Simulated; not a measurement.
All numbers below come from DFT PBE, scalar-relativistic, plane waves, PAW. All cells share a 420 eV cutoff and Γ-centred k meshes spaced at most about 0.3 Å⁻¹ (about 0.25 or finer for metals, 2π included). No spin polarisation.

All energies are static (0 K, no zero-point motion).

Question: Which of these relaxed structures of Si2C is the lowest in energy?
1.

Space group Cmcm (No. 63). a = 2.916 Å, b = 9.596 Å, c = 4.782 Å, α = 90.00°, β = 90.00°, γ = 90.00°
```json
{"atom": "Si", "site": "4c", "symmetry": "m2m", "x": "0.5000", "y": "0.5314", "z": "0.2500"}
{"atom": "Si", "site": "4c", "symmetry": "m2m", "x": "0.5000", "y": "0.8098", "z": "0.2500"}
{"atom": "C", "site": "4c", "symmetry": "m2m", "x": "0.0000", "y": "0.6762", "z": "0.2500"}
```

2.

Space group P-62m (No. 189). a = 5.272 Å, b = 5.272 Å, c = 2.733 Å, α = 90.00°, β = 90.00°, γ = 120.00°
```csv
atom,site,symmetry,x,y,z
Si,1a,-62m,0.0000,0.0000,0.0000
Si,3g,m2m,0.4129,0.0000,0.5000
C,2c,-6..,0.6667,0.3333,0.0000
```

3.

Space group Immm (No. 71). a = 3.848 Å, b = 5.766 Å, c = 8.998 Å, α = 90.00°, β = 90.00°, γ = 90.00°
| atom | site | symmetry | x | y | z |
| --- | --- | --- | --- | --- | --- |
| Si | 8l | m.. | 0.5000 | 0.7961 | 0.8218 |
| C | 4h | m2m | 0.5000 | 0.3807 | 0.0000 |

4.

Space group P-3m1 (No. 164). a = 3.203 Å, b = 3.203 Å, c = 8.930 Å, α = 90.00°, β = 90.00°, γ = 120.00°
```csv
atom,site,symmetry,x,y,z
Si,2d,3m.,0.3333,0.6667,0.0734
Si,2d,3m.,0.6667,0.3333,0.6637
C,2c,3m.,0.0000,0.0000,0.4091
```

Answer: 3. The next of these, cell 4, lies 53 meV/atom higher. Counting C atoms around Si (those within 1.25 times the shortest such distance or 1.15 times the sum of covalent radii, 1.27 where that leaves under three; a plus sign parts nearer from farther groups; the shortest distance is added where it exceeds 1.18 times the sum of covalent radii; a slash parts the counts of unlike sites): cell 3 has Si 1; cell 4 has Si 3/3 from 3.5 Å; cell 1 has Si 2/2+2; cell 2 has Si 4/6 from 3.0 Å. Cell 3 holds Si–Si nets (shortest 2.35 Å) and C–C pairs (shortest 1.38 Å); cell 4 holds Si–Si nets (shortest 2.27 Å) and C–C pairs (shortest 1.62 Å); cell 1 holds Si–Si nets (shortest 2.47 Å) (bonds between like non-metal atoms; other contacts aren't counted). All come from invented guesses. The lowest form computed isn't among them: it has space group P-6m2 (No. 187), 13.0 Å³/atom and lies 55 meV/atom below the best shown. Even the lowest of the cells shown lies +0.30 eV/atom against the elements.

Cells relaxed within their symmetry can be saddle points. Some types were kept out of the candidates beforehand, so the set may lack a known form.
